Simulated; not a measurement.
## SiO2: from a trial structure to a relaxed crystal

These are results of DFT r2SCAN, scalar-relativistic, plane waves, PAW, not measurements.

SiO2 was placed on the MoSi2 (C11b) structure type (I4/mmm, No. 139), with Si in place of Mo, O in place of Si, at a guessed volume.

Input of the last, converged step (default PAW datasets):

```yaml
crystal:
  lattice:
    - [-1.1892442685, 1.1892442685, 4.8819992122]
    - [1.1892442685, -1.1892442685, 4.8819992122]
    - [1.1892442685, 1.1892442685, -4.8819992122]
  atoms:
    - { symbol: Si, position: [0.0, 0.0, 0.0] }
    - { symbol: O, position: [0.609725894, 0.609725894, 0.0] }
    - { symbol: O, position: [0.390274106, 0.390274106, 0.0] }
basis:
  ecutwfc: 500
kpoints:
  mp_grid: { grid: [20, 20, 20] }
hamiltonian:
  xc: r2scan
scf:
  occupations: { method: gaussian, width: 0.02 }
output:
  forces: true
  stress: true
  eigenvalues: true
relax:
  adjacent_minimum: "off"
  f_tol: 0.01
  max_steps: 80
  cell: { stress_tol: 0.05 }
```

Launched as:

```bash
dft run input.yaml --threads 1 --pin off --max-ram 3072MiB --backend cpu --events-out ev --progress --plain --runs-dir out
```

Time: 86 s on 1 thread of Intel(R) Xeon(R) Platinum 8488C (Sapphire Rapids), with other jobs on the host, peak memory 0.66 GiB.

The program printed at the end:

```
SCF converged after 5 iterations
Free energy (F): -1773.395558 eV
Harris-Foulkes:  -1773.395558 eV  (|F-HF|=1.36e-12)
Internal energy: -1773.395558 eV  (E = F + TS)
E sigma→0 (E₀):  -1773.395558 eV
Fermi energy:    8.079705 eV
--- Per-component energies (eV) ---
  E_band       = -11.970422
  E_kinetic    = 403.693938
  E_local      = -792.086702  (includes V_loc(G=0)·N_el)
  E_nonlocal   = 114.607619
  E_hartree    = 293.430539
  E_xc         = -200.454290
  E_vxc        = -266.067065  (∫ρ·V_xc dr)
  E_paw        = -838.649584  (= ΣΔE_a)
  E_vpaw       = -75.631545  (= ΣTr[D̂ρ^β])
  E_aug_tail   = 0.001874  (compensation charges beyond the density's cutoff)
  E_vtau       = 16.650380  (kinetic-family band-sum trace: ∫τ·v_τ [+ j·A + Jᵃ·Aᵃ] dr)
  E_ewald      = -753.798636
  E_core_change = -0.140315  (= ΣΔE_core)
  E_smearing   =  0.000000  (= −TS)
  E_closure    =  0.000000  (closes the sum)
  Σ components = -1773.395558   (vs F -1773.395558, Δ=0.00e0)
--- Forces (eV/Å), atoms counted from 1 ---
  atom   1  Si     0.00000000     0.00000000     0.00000000
  atom   2  O      0.00000000     0.00000000    -0.00153182
  atom   3  O      0.00000000     0.00000000     0.00153182
  max |Σ_I F_I| component: 2.17e-19 eV/Å
--- Stress (GPa, compression-positive) ---
        0.010363       0.000000       0.000000
        0.000000       0.010363       0.000000
        0.000000       0.000000      -0.023726
  P = ⅓ Tr σ = -0.0010 GPa (-0.010 kbar)
--- Relaxed structure (4 steps of the walk, 4 accepted, 1 SCFs on fresh bases) ---
  F+E_penalty+E_count = -1773.39555803 eV   max|allowed force component| = 1.532e-3 eV/Å   (the final SCF, on the basis selected at the relaxed cell)
  cell:  # Å, volume = 27.7492 Å³
    - [-1.189297, 1.189297, 4.904676]
    - [1.189297, -1.189297, 4.904676]
    - [1.189297, 1.189297, -4.904676]
  atoms:
    - { symbol: Si, position: [0.000000, 0.000000, 0.000000] }
    - { symbol: O, position: [0.609261, 0.609261, 0.000000] }
    - { symbol: O, position: [0.390739, 0.390739, 0.000000] }
```

Total energies depend on the potentials used, so only differences within one code and one set of settings carry meaning.

The result has space group I4/mmm (No. 139). Si has 8 O at 1.99 Å and 4 Si at 2.38 Å; O is coordinated by 4 Si at 1.99 Å, 1 O at 2.14 Å and 4 O at 2.38 Å.

Against the elements it lies at -0.788 eV/atom. Formation energies are uncorrected and refer to the elements' standard structures at the same level (O₂ as a molecule).

Weakly bound directions are ill-defined at this level, which has no dispersion term.

A structure relaxed within its symmetry needn't be a true minimum.